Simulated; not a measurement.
Tl$_{4}$AsS$_{2}$: input and output

input.yaml

```yaml
crystal:
  lattice:
    - [6.455436, -0.024143, 0.035859]
    - [-3.248627, 5.579168, -0.015466]
    - [0.046843, 0.003715, 8.449785]
  atoms:
    - { symbol: S, position: [0.334155, 0.665554, 0.24886] }
    - { symbol: S, position: [0.668847, 0.332267, 0.745785] }
    - { symbol: Tl, position: [0.996051, 0.001239, 0.003966] }
    - { symbol: Tl, position: [0.005904, 0.003159, 0.497366] }
    - { symbol: Tl, position: [0.666672, 0.337067, 0.250229] }
    - { symbol: Tl, position: [0.345427, 0.669194, 0.75013] }
    - { symbol: As, position: [0.470684, 0.959641, 0.461408] }
kpoints:
  mp_grid: { grid: [3, 3, 2], shift: [0.5, 0.0, 0.5] }
magnetization:
  spin_polarized: false
scf:
  occupations: { method: cold, width: 0.0107 }
  lower_state_search: "off"
  max_iter: 200
hamiltonian:
  pseudopotentials: { kind: paw }
  xc: revpbe
basis:
  ecutwfc: 420
  fft_grid_basis: typed
output:
  forces: true
  stress: true
  eigenvalues: true
  populations: true
  elf: true
  write_potential: true
  volumetric_format: npy
  dos:
    e_range: [-12, 8]
    de: 0.05
    projected: { site_lists: { As: [As], S: [S], Tl: [Tl] } }
    method: { smearing: { sigma: 0.1, scheme: gaussian } }
checkpoint:
  read: saved_state
```

Command:

```sh
dft run input.yaml --threads 2 --pin off --max-ram 2560MiB --backend cpu --events-out ev --progress --plain --runs-dir out
```

The run starts from an earlier solution of this cell. 

Output (shortened):

```
SCF iter   1: F=—  Δρ=2.47e-4  dr2=2.57e-4
SCF iter   2: F=—  S|Δr|=    0.00e0  Δρ=1.46e-4  dr2=1.43e-4
SCF iter   3: F=—  S|Δr|=    0.00e0  Δρ=1.01e-4  dr2=9.01e-5
SCF iter   4: F=—  S|Δr|=    0.00e0  Δρ=8.69e-5  dr2=7.08e-5
SCF iter   5: F=—  S|Δr|=    0.00e0  Δρ=7.36e-5  dr2=5.33e-5
SCF iter   6: F=—  S|Δr|=    0.00e0  Δρ=5.70e-5  dr2=3.08e-5
SCF iter   7: F=—  S|Δr|=    0.00e0  Δρ=3.19e-5  dr2=8.84e-6
SCF iter   8: F=—  S|Δr|=    0.00e0  Δρ=1.87e-5  dr2=3.67e-6
SCF iter   9: F=—  S|Δr|=    0.00e0  Δρ=1.21e-5  dr2=1.44e-6
SCF iter  10: F=—  S|Δr|=    0.00e0  Δρ=9.04e-6  dr2=9.39e-7
SCF iter  11: F=—  S|Δr|=    0.00e0  Δρ=7.22e-6  dr2=5.60e-7
SCF iter  12: F=—  S|Δr|=    0.00e0  Δρ=5.42e-6  dr2=3.08e-7
SCF iter  13: F=—  S|Δr|=    0.00e0  Δρ=3.77e-6  dr2=1.21e-7
SCF iter  14: F=-52487.5389 eV  S|Δr|=    0.00e0  Δρ=2.46e-6  dr2=4.92e-8
Free energy (F): -52487.5389 eV
Harris-Foulkes:  -52487.5389 eV  (|F-HF|=3.38e-8)
Internal energy: -52487.5388 eV  (E = F + TS)
E sigma→0 (E₀):  -52487.5388 eV
Entropy (-TS):    0.0000 eV (-0.011 meV/atom)
Fermi energy:    3.6304 eV
--- Per-component energies (eV) ---
  E_band       = -651.7501
  E_kinetic    = 1630.4410
  E_local      = -8141.2677  (includes V_loc(G=0)·N_el)
  E_nonlocal   = 653.5987
  E_hartree    = 3435.2317
  E_xc         = -1191.2101
  E_vxc        = -809.9944  (∫ρ·V_xc dr)
  E_paw        = -43735.4468  (= ΣΔE_a)
  E_vpaw       = -854.9922  (= ΣTr[D̂ρ^β])
  E_aug_tail   = 0.0001  (compensation charges beyond the density's cutoff)
  E_ewald      = -5138.9419
  E_core_change = 0.0562  (= ΣΔE_core)
  E_smearing   =  0.0000  (= −TS)
--- Stress (GPa, compression-positive) ---
       -3.6021       0.0902      -0.0939
        0.0902      -2.7379      -1.0269
       -0.0939      -1.0269      -0.9406
  P = ⅓ Tr σ = -2.4268 GPa (-24.268 kbar)
--- Löwdin populations: 7 sites ---
  site symbol       q [e]
     0      S      6.4475
     1      S      6.5613
     2     Tl     12.5785
     3     Tl     12.7334
     4     Tl     12.8138
     5     Tl     12.8168
     6     As     14.9140
  spilling = 0.0017 (of n_electrons = 79.0000)
```

Absolute energies hang on the potentials; compare differences alone.

Origin: a cell with a point defect, so it need not be a known compound. Caveats: many states at the Fermi level without spin polarisation, so a magnetic state may lie lower; the k mesh is coarse if the cell is a metal; forces of this functional can be a tenth off on these datasets.

Cost: the run behind this (7 atoms in its input) needed 22 s of wall time on 2 threads (processor not recorded). The program was a development build.
